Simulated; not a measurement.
## Rb2ZrCl6: reading a single point

```
Zr Rb Cl
1.0
     0.00000    5.00359    5.00359
     5.00359    0.00000    5.00359
     5.00359    5.00359    0.00000
Zr Rb Cl
1 2 6
Direct
  0.50000 0.50000 0.50000
  0.75000 0.75000 0.75000
  0.25000 0.25000 0.25000
  0.25833 0.74167 0.74167
  0.74167 0.25833 0.74167
  0.74167 0.25833 0.25833
  0.25833 0.74167 0.25833
  0.74167 0.74167 0.25833
  0.25833 0.25833 0.74167
```

Level: PBE, no spin polarisation; 420 eV; 5×5×5 Γ-centred mesh; fermi-dirac occupations (width 0.1 eV); the program, fixed geometry.

Question: What do density and ELF say about some of the short contacts?

Answer: Zr–Cl at 2.42 Å: least valence density 0.53 e/Å³ and ELF 0.26 there. Rb–Cl at 3.54 Å: least valence density 0.05 e/Å³ and ELF 0.02 there, a closed-shell (ionic or weak) contact. These are pseudo-fields; inside the PAW spheres they differ from the all-electron ones.

Question: What is the character of the valence top and the conduction bottom?

Answer: Within 0.7 eV of the edges, the states project mainly on Cl p (98 %) below the gap and on Zr d (75 %) and Cl p (19 %) above it.

Question: Is there a gap, and of what kind?

Answer: The gap is 3.72 eV, indirect (the least direct gap found is 3.72 eV).

Question: Which element gives electrons and which takes them?

Answer: Bader charges in e: Rb +0.87, Zr +2.33, Cl -0.68. In the mean Zr gives up most and Cl takes most.

Question: Is it stable against the elements?

Answer: -1.99 eV an atom against the elements' usual phases (free molecules for gases, crystals otherwise, with no correction for O₂ or N₂), so it is bound against them; other compounds may still compete. Relaxing would lower it.

Origin: a known structure type with other elements, at an estimated volume, so it need not be a known compound.

Timing: the run behind this (9 atoms in its input) took 1.8 min of wall time on one thread (processor not recorded). The program was a development build.
